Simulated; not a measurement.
## ScF3 (Pm-3m) at 3 levels of theory

One geometry, relaxed with PBE; plane waves with PAW potentials, scalar-relativistic. No spin polarisation. Gaps are the least over mesh and band path; pressure is positive in compression, and isn't given for hybrids.

Space group Pm-3m (No. 221). a = 4.063 Å, b = 4.063 Å, c = 4.063 Å, α = 90.00°, β = 90.00°, γ = 90.00°
```tsv
atom	site	symmetry	x	y	z
Sc	1a	m-3m	0.0000	0.0000	0.0000
F	3d	4/mm.m	0.0000	0.0000	0.5000
```

| level | cutoff (eV) | k mesh | gap (eV) | pressure (GPa) |
| --- | --- | --- | --- | --- |
| PBE | 420 | 6×6×6 | 6.15 | 0.0 |
| r2SCAN | 500 | 6×6×6 | 6.85 | -2.2 |
| HSE06 | 420 | 4×4×4 | 8.66 | - |

The cell was relaxed from a distorted copy of a database structure.

Time and hardware: 4 of the runs behind this (inputs of 4 atoms) needed 10 s to 6.7 min of wall time each, on one thread of Arm Neoverse N1. The hosts were shared, and the program was a development build.
